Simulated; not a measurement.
Theory: DFT PBE, scalar-relativistic, plane waves, PAW. All cells share a 420 eV cutoff and Γ-centred k meshes spaced at most about 0.3 Å⁻¹ (about 0.25 or finer for metals, 2π included). No spin polarisation.

Each guess is relaxed in cell and atoms at zero pressure, on a coarse mesh first where it starts far from rest and then on a converged one. The steps can't lower the symmetry of the start, but it can rise. Energies are static (0 K, no zero-point motion).

Two unrelaxed guesses for MgCd₃Te₂:

A.

Space group P6/mmm (No. 191). a = 6.506 Å, b = 6.506 Å, c = 3.882 Å, α = 90.00°, β = 90.00°, γ = 120.00°
```tsv
atom	site	symmetry	x	y	z
Mg	1a	6/mmm	0.0000	0.0000	0.0000
Cd	3g	mmm	0.5000	0.0000	0.5000
Te	2c	-6m2	0.3333	0.6667	0.0000
```

B.

Space group P6mm (No. 183). a = 6.307 Å, b = 6.307 Å, c = 4.658 Å, α = 90.00°, β = 90.00°, γ = 120.00°
| atom | site | symmetry | x | y | z |
| --- | --- | --- | --- | --- | --- |
| Mg | 1a | 6mm | 0.0000 | 0.0000 | 0.1926 |
| Cd | 3c | 2mm | 0.0000 | 0.5000 | 0.9950 |
| Te | 2b | 3m. | 0.6667 | 0.3333 | 0.4961 |

Question: Which guess leads to the lower structure, and by how much?

Answer: B ends lower, by 30 meV/atom. A: P6/mmm at 23.7 Å³/atom → P6/mmm at 34.2 Å³/atom; B: P6mm at 26.7 Å³/atom → P6/mmm at 33.8 Å³/atom. Counting Te atoms around Cd and Mg (those within 1.25 times the shortest such distance or 1.15 times the sum of covalent radii, 1.27 where that leaves under three; the shortest distance is added where it exceeds 1.18 times the sum of covalent radii), the end of A has Mg 6 from 4.3 Å, Cd 4 and the end of B has Mg 12 from 4.8 Å, Cd 4. End of A. Conventional cell: a = 7.484 Å, c = 4.227 Å. Around Mg lie 2 Mg at 4.23 Å, 12 Cd at 4.30 Å and 6 Te at 4.32 Å (long against the sum of covalent radii); Cd is surrounded by 4 Te at 3.02 Å, 4 Cd at 3.74 Å, 2 Cd at 4.23 Å and 4 Mg at 4.30 Å; around Te lie 6 Cd at 3.02 Å, 5 Te at 4.23–4.32 Å and 3 Mg at 4.32 Å. End of B. Conventional cell: a = 7.388 Å, c = 4.292 Å. Mg has 6 Cd at 3.69 Å and 2 Mg at 4.29 Å; around Cd lie 4 Te at 3.03 Å, 4 Cd at 3.69 Å, 2 Mg at 3.69 Å and 2 Cd at 4.29 Å; Te has 6 Cd at 3.03 Å.

Ends held by symmetry can be saddle points. Neither end is the lowest form computed: that has space group R-3m (No. 166) and lies 137 meV/atom below the better end. Even the lowest of the cells shown lies +0.07 eV/atom against the elements. These runs have no spin–orbit coupling, which can matter for Te. Some candidate types were left out of the draw beforehand, so a known form may be missing.
